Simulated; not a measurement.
Theory: DFT PBE, scalar-relativistic, plane waves, PAW. All cells share a 420 eV cutoff and Γ-centred k meshes spaced at most about 0.3 Å⁻¹ (about 0.25 or finer for metals, 2π included). No spin polarisation.

Temperature and zero-point effects are left out.

Two forms of LiP₃ were relaxed alike.

A.

```yaml
crystal:
  lattice:
    - [4.26251, 0.00000, 0.00000]
    - [-2.13126, 3.69145, 0.00000]
    - [0.00000, 0.00000, 4.42980]
  atoms:
    - { symbol: Li, position: [0.00000, 0.00000, 0.00000] }
    - { symbol: P, position: [0.00000, 0.00000, 0.50000] }
    - { symbol: P, position: [0.33333, 0.66667, 0.00000] }
    - { symbol: P, position: [0.66667, 0.33333, 0.00000] }
```

B.

```yaml
crystal:
  lattice:
    - [-2.93959, 2.93959, 4.39125]
    - [2.93959, -2.93959, 4.39125]
    - [2.93959, 2.93959, -4.39125]
  atoms:
    - { symbol: Li, position: [0.00000, 0.00000, 0.00000] }
    - { symbol: Li, position: [0.75000, 0.25000, 0.50000] }
    - { symbol: P, position: [0.17086, 0.62500, 0.04586] }
    - { symbol: P, position: [0.57914, 0.12500, 0.95414] }
    - { symbol: P, position: [0.37500, 0.42086, 0.54586] }
    - { symbol: P, position: [0.87500, 0.82914, 0.45414] }
    - { symbol: P, position: [0.50000, 0.50000, 0.00000] }
    - { symbol: P, position: [0.25000, 0.75000, 0.50000] }
```

Question: Which form is favoured at zero pressure, and by what margin per atom?

Answer: B is lower, by 0.97 eV/atom. A has the anti-Li3N type, space group P6/mmm (No. 191), 17.4 Å³/atom and no gap on its mesh; B has space group I-42d (No. 122), 19.0 Å³/atom and a gap of 0.77 eV. Counting P atoms around Li (those within 1.25 times the shortest such distance or 1.15 times the sum of covalent radii, 1.27 where that leaves under three; a plus sign parts nearer from farther groups), A has Li 2+6 and B has Li 4. A holds P–P nets (shortest 2.46 Å); B holds P–P bonds in all directions (shortest 2.19 Å). The lower one is the more open, so pressure narrows the difference. Both come from invented guesses.

Kohn–Sham gaps at this level usually fall short of measured ones. Cells relaxed within their symmetry can be saddle points.
